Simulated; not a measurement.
Theory: DFT PBE, scalar-relativistic, plane waves, PAW. Settings: cutoff 420 eV, Γ-centred meshes spaced at most about 0.3 Å⁻¹, and about 0.25 Å⁻¹ or finer for metals (2π included), Gaussian smearing. No spin polarisation.

Temperature and zero-point effects are left out.

Compare these two cells of Sr3Bi, each relaxed at this level.

A.

```xyz
8
Lattice="7.7821 0.0000 0.0000 -3.8910 6.7395 0.0000 0.0000 0.0000 6.2631" Properties=species:S:1:pos:R:3 pbc="T T T"
Sr    2.0007    1.1551    4.6973
Sr    5.7814    1.1551    4.6973
Sr    3.8910    4.4293    4.6973
Sr    1.8904    5.5844    1.5658
Sr   -1.8904    5.5844    1.5658
Sr    0.0000    2.3102    1.5658
Bi    3.8910    2.2465    1.5658
Bi    0.0000    4.4930    4.6973
```

B.

```xyz
4
Lattice="-2.6461 2.6461 5.8784 2.6461 -2.6461 5.8784 2.6461 2.6461 -5.8784" Properties=species:S:1:pos:R:3 pbc="T T T"
Sr    0.0000    0.0000    5.8784
Sr    2.6461    0.0000    2.9392
Sr    0.0000    2.6461    2.9392
Bi    0.0000    0.0000    0.0000
```

Problem. Which would you expect to be lower, and how large is the difference?

Solution. A is lower, by 50 meV/atom. A has the Ni3Sn (D0_19) type, space group P6_3/mmc (No. 194), 41.1 Å³/atom and no gap on its mesh; B has the TiAl3 (D0_22) type, space group I4/mmm (No. 139), 41.2 Å³/atom and no gap. In A, around Sr lie 8 Sr at 3.78–4.00 Å and 4 Bi at 3.82–3.89 Å; Bi has 12 Sr at 3.82–3.89 Å. In B, Sr on a site of symmetry 4/mmm has 4 Bi at 3.74 Å and 8 Sr at 3.95 Å; around Sr on a site of symmetry -4m2 lie 8 Sr at 3.74–3.95 Å and 4 Bi at 3.95 Å; Bi is surrounded by 12 Sr at 3.74–3.95 Å. Origin: A, reached from a Materials Project cell; B, invented. The lowest form computed isn't among them: it has the Cu3Au (L1_2) type, space group Pm-3m (No. 221), 40.6 Å³/atom and lies 16 meV/atom below the best shown.

These runs have no spin–orbit coupling, which can matter for Bi. Cells relaxed within their symmetry can be saddle points. Some structure types and database cells were kept out of the candidates from the start, so a known form may be missing.
